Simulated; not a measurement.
Here is a calculation.

Contents of input.yaml:

```yaml
crystal:
  lattice:
    - [0.0, 2.4474395, 2.4474395]
    - [2.4474395, 0.0, 2.4474395]
    - [2.4474395, 2.4474395, 0.0]
  atoms:
    - { symbol: Ru, position: [0.003038, -0.000385, 0.001799] }
    - { symbol: "N", position: [0.240987, 0.240184, 0.269694] }
hamiltonian:
  xc: pbe
  pseudopotentials: { kind: paw }
kpoints:
  mp_grid: { grid: [9, 9, 9] }
scf:
  occupations: { method: fermi_dirac, width: 0.05 }
output:
  forces: true
  stress: true
  eigenvalues: true
  write_density: true
  write_potential: true
  elf: true
  volumetric_format: npy
```

Potentials or basis: built-in PAW.

Command:

```console
$ dft run input.yaml --threads 2 --pin off --max-ram 5632MiB --backend cpu --events-out ev --progress --plain --runs-dir out
```

(1) What does it give for the largest force?

(2) What does it give for the pressure?

(3) Estimate the band gap on the k mesh.

Answers

(1) 0.331 eV/Å.

(2) -34.3 GPa.

(3) none (metal or under the smearing width).

Caveat: the cell as given lies far from equilibrium; the pressure holds a Pulay correction of +0.3 GPa for the finite cutoff.
